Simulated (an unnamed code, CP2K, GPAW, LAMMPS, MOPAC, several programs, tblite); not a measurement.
**Many methods on one cell: Zn2TeS (ordering on zincblende)**

Zn2TeS as one 4-atom ordering (P-4m2) on the zincblende lattice, relaxed with r2SCAN in the unnamed code, was computed with several methods. The symmetry is P-4m2 (No. 115, tetragonal); a = 4.082 Å, c = 5.724 Å in the conventional setting, 23.85 Å³ an atom. S is surrounded by 4 Zn at 2.39 Å; Zn is surrounded by 2 S at 2.39 Å and 2 Te at 2.60 Å; Te is surrounded by 4 Zn at 2.60 Å. Spin-unpolarised throughout. Whether this structure exists isn't addressed.

```
S Zn Te
1.0
     4.08247    0.00000    0.00000
     0.00000    4.08247    0.00000
     0.00000    0.00000    5.72430
S Zn Te
1 2 1
Direct
  0.00000 0.00000 0.00000
  0.00000 0.50000 0.78134
  0.50000 0.00000 0.21866
  0.50000 0.50000 0.50000
```

Gaps and times are for a single point on this cell; volume and bulk modulus come from each method's own relaxation or energy curve at fixed shape, which is too stiff where a cell has free coordinates or axes. Times are rough, from shared hosts (Arm Neoverse V1), and each method has its own mesh and cell size. A dagger marks a closed or tiny gap in a crystal that DFT finds insulating: a failure of the method or a wrong SCF state. A double dagger marks a value from a curve with shape and coordinates held. PM6 (MOPAC), PM7 (MOPAC), GFN1-xTB (tblite), GFN2-xTB (tblite) treat a cluster of cells at its zone centre, which samples few k points: where these miss a band edge, the gap comes out too large for that reason alone. Gaps from k meshes are read at a limited set of points (mesh, symmetry points, PBE's band edges), so each method's own least gap may be somewhat smaller. Force fields have no electrons; where one was fitted to this phase, its volume and modulus reflect the fit. xTB and the PM methods were fitted mostly to molecules, and can miss a solid's gap by electronvolts. Minimal bases can be far off for gaps. GLLB-SC's gap includes the derivative discontinuity. d marks a direct gap, i an indirect one (no mark: not told apart), a dash a value that wasn't computed or didn't pass its checks.

```json
{"method": "CdTeZnSeHgS0.sw (LAMMPS)", "kind": "force field", "gap (eV)": "–", "own volume (Å³/atom)": "24.23", "bulk modulus (GPa)": "90‡", "atoms computed": "4", "processor time": "–"}
{"method": "light PBE (260 eV and a coarse mesh)", "kind": "light plane-wave", "gap (eV)": "0.94 d", "own volume (Å³/atom)": "–", "bulk modulus (GPa)": "–", "atoms computed": "4", "processor time": "1.6 s"}
{"method": "PM7 (MOPAC)", "kind": "semi-empirical", "gap (eV)": "6.62", "own volume (Å³/atom)": "–", "bulk modulus (GPa)": "–", "atoms computed": "32", "processor time": "–"}
{"method": "GFN1-xTB (tblite)", "kind": "tight binding", "gap (eV)": "0.00†", "own volume (Å³/atom)": "–", "bulk modulus (GPa)": "–", "atoms computed": "32", "processor time": "–"}
{"method": "PM6 (MOPAC)", "kind": "semi-empirical", "gap (eV)": "2.22", "own volume (Å³/atom)": "–", "bulk modulus (GPa)": "–", "atoms computed": "32", "processor time": "–"}
{"method": "GFN2-xTB (tblite)", "kind": "tight binding", "gap (eV)": "1.20", "own volume (Å³/atom)": "–", "bulk modulus (GPa)": "–", "atoms computed": "32", "processor time": "–"}
{"method": "PBE/SZV (CP2K)", "kind": "small basis", "gap (eV)": "1.56 d", "own volume (Å³/atom)": "24.57‡", "bulk modulus (GPa)": "69‡", "atoms computed": "4", "processor time": "–"}
{"method": "PBE", "kind": "semilocal", "gap (eV)": "0.97 d", "own volume (Å³/atom)": "24.59", "bulk modulus (GPa)": "54‡", "atoms computed": "4", "processor time": "11 s"}
{"method": "PBE/single zeta (GPAW)", "kind": "small basis", "gap (eV)": "1.05 d", "own volume (Å³/atom)": "–", "bulk modulus (GPa)": "–", "atoms computed": "4", "processor time": "–"}
{"method": "r2SCAN", "kind": "semilocal", "gap (eV)": "1.42 d", "own volume (Å³/atom)": "23.85", "bulk modulus (GPa)": "62‡", "atoms computed": "4", "processor time": "23 s"}
{"method": "PBE/DZVP (CP2K)", "kind": "small basis", "gap (eV)": "0.96 d", "own volume (Å³/atom)": "24.84‡", "bulk modulus (GPa)": "55‡", "atoms computed": "4", "processor time": "–"}
{"method": "GLLB-SC (GPAW)", "kind": "model potential", "gap (eV)": "1.80", "own volume (Å³/atom)": "–", "bulk modulus (GPa)": "–", "atoms computed": "4", "processor time": "–"}
```

Against r2SCAN (1.42 eV) and with closed or daggered gaps left aside, the nearest gap at the points sampled is that of PBE/SZV (CP2K) (+0.14 eV) and the farthest that of PM7 (MOPAC) (+5.20 eV). r2SCAN is only a yardstick of convenience: semilocal gaps usually lie below measured ones, which GLLB-SC and hybrids aim to mend.

Volumes against r2SCAN's: CdTeZnSeHgS0.sw (LAMMPS) +1.6 %, PBE +3.1 %.

Spin-orbit coupling is left out, which matters wherever the heavy atoms make up the band edges.
